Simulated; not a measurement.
Computed with an electronic-structure code, DFT PBE, scalar-relativistic, plane waves, PAW. Cutoff 420 eV, Γ-centred meshes of about 0.25 Å⁻¹ or finer for metals and 0.3 Å⁻¹ for insulators (2π included), Gaussian smearing. No spin polarisation.

Structures of BaPt4I, relaxed with PBE:

A.

```
Ba Pt I
1.0
     5.97421    0.00000    0.00000
    -2.98710    5.17382    0.00000
     0.00000    0.00000    4.28675
Ba Pt I
1 4 1
Cartesian
  0.0000 0.0000 0.0000
  2.9871 1.7246 0.0000
  4.4088 2.5454 2.1434
  1.5654 2.5454 2.1434
  2.9871 0.0829 2.1434
  0.0000 3.4492 0.0000
```

B.

```
Ba Pt I
1.0
     0.00000    3.98408    3.98408
     3.98408    0.00000    3.98408
     3.98408    3.98408    0.00000
Ba Pt I
1 4 1
Direct
  0.00000 0.00000 0.00000
  0.37478 0.37478 0.37478
  0.87566 0.37478 0.37478
  0.37478 0.37478 0.87566
  0.37478 0.87566 0.37478
  0.75000 0.75000 0.75000
```

C.

```
Ba Pt I
1.0
     5.02740    0.00000    0.00000
     0.00000    5.02740    0.00000
     0.00000    0.00000    6.28929
Ba Pt I
1 4 1
Cartesian
  0.0000 0.0000 4.0810
  2.5137 2.5137 2.1084
  2.5137 0.0000 1.4932
  0.0000 2.5137 1.4932
  0.0000 0.0000 0.9931
  2.5137 2.5137 4.9775
```

With PBE the energies per atom relative to A are: B +130 meV, C +83 meV.

**Question.** What do the differences become with r2SCAN (500 eV) at these PBE geometries?

**Answer.** The order stays A < C < B.

| cell | group | coarse PBE screen (meV/atom, to 10) | PBE, fine mesh (meV/atom) | r2SCAN at the PBE cell (meV/atom) | r2SCAN pressure (GPa) | gap PBE (eV) | gap r2SCAN (eV) |
| --- | --- | --- | --- | --- | --- | --- | --- |
| A | P-6m2 | 0 | 0 | 0 | -2.2 | 0.00 | 0.00 |
| B | F-43m | 120 | 130 | 148 | -1.5 | 0.00 | 0.00 |
| C | P4mm | 120 | 83 | 58 | -2.0 | 0.00 | 0.00 |

Energies count from A, gaps are read on the mesh, and pressure is positive in compression.

Spin–orbit coupling, which can matter for I and Pt, is left out. A magnetic state wasn't ruled out in cells without spin, among them P-6m2, F-43m, P4mm. Cells relaxed within their symmetry can be saddle points.

Wall time of the runs, where recorded: r2SCAN single point (3 runs, 6 atoms), 36 to 65 s each on one thread; PBE cell relaxation (3 runs, 6 atoms), 93 s to 4 min each on one thread; PBE phonon run, 5 min on 3 threads. They ran on Arm Neoverse V2. Launch command of the longest: `dft run input.yaml --threads 3 --pin off --max-ram 7680MiB --backend cpu --events-out ev --progress --plain --runs-dir out`. The times give a sense of scale, and aren't a controlled comparison. The hosts were shared, so the times are rough. The program was a development build.
